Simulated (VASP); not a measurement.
HgSe in VASP 6.6.1, single-point calculation

INCAR

```
IBRION = -1
ISIF = 2
LASPH = .TRUE.
NELM = 120
NBANDS = 16
LWAVE = .FALSE.
ISMEAR = -1
ENCUT = 520
GGA = 91
NSW = 0
SIGMA = 0.02
EDIFF = 1E-7
LCHARG = .FALSE.
PREC = Accurate
LREAL = .FALSE.
```

KPOINTS

```
KPOINTS created by Atomic Simulation Environment
0
Monkhorst-Pack
8 8 8
0 0 0
```

POSCAR

```
Hg Se
 1.0000000000000000
     0.0000000000000000    3.0926650940000000    3.0926650940000000
     3.1520442638000001    0.0000000000000000    3.0926650940000000
     3.1520442638000001    3.0926650940000000    0.0000000000000000
 Hg  Se
   1   1
Cartesian
  0.0000000000000000  0.0000000000000000  0.0000000000000000
  1.5760221319000001  1.5463325470000000  1.5463325470000000
```

The recommended PBE PAW datasets give the neutral cell 18 valence electrons.

Command

```
mpirun -np 1 vasp_std
```

Q: How does this run end, and what does it give?

A: It converged. Results: gap between bands v and c on the k mesh 0.23 eV; least direct gap on the k mesh 0.23 eV; pressure 1.0 GPa. Band v is the last that the valence electrons fill when counted band by band, and c is the next.

OSZICAR

```
N       E                     dE             d eps       ncg     rms          rms(c)
DAV:   1     0.109803771100E+03    0.10980E+03   -0.83656E+03  4672   0.993E+02
DAV:   2    -0.315444028248E+00   -0.11012E+03   -0.10224E+03  5440   0.236E+02
DAV:   3    -0.448940341765E+01   -0.41740E+01   -0.41623E+01  5592   0.473E+01
DAV:   4    -0.450760464908E+01   -0.18201E-01   -0.18200E-01  5736   0.318E+00
DAV:   5    -0.450770700134E+01   -0.10235E-03   -0.10235E-03  5848   0.213E-01    0.644E+00
DAV:   6    -0.415576849227E+01    0.35194E+00   -0.62675E-01  7008   0.113E+01    0.522E+00
DAV:   7    -0.414783040820E+01    0.79381E-02   -0.12341E-01  5248   0.247E+00    0.261E+00
DAV:   8    -0.414667470643E+01    0.11557E-02   -0.13627E-02  5352   0.139E+00    0.184E-01
DAV:   9    -0.414644533327E+01    0.22937E-03   -0.15814E-03  6072   0.558E-01    0.535E-02
DAV:  10    -0.414646255929E+01   -0.17226E-04   -0.16083E-04  5544   0.137E-01    0.351E-02
DAV:  11    -0.414647708789E+01   -0.14529E-04   -0.44739E-05  6000   0.664E-02    0.229E-02
DAV:  12    -0.414647568787E+01    0.14000E-05   -0.60193E-06  5256   0.294E-02    0.773E-03
DAV:  13    -0.414647573192E+01   -0.44051E-07   -0.50614E-07  5824   0.435E-03
   1 F= -.41464757E+01 E0= -.41464721E+01  d E =-.723646E-05
```

The shifted mesh misses Γ, so a band edge there is missed.

On sound settings PBE gives a gap of 0.00 eV on its mesh and a pressure of 1.0 GPa for the intended cell.

Time and hardware: the VASP run behind this (2 atoms in its input) took 2.3 min on one MPI rank of Intel Xeon Platinum 8488C. The host was shared, so the time is rough.
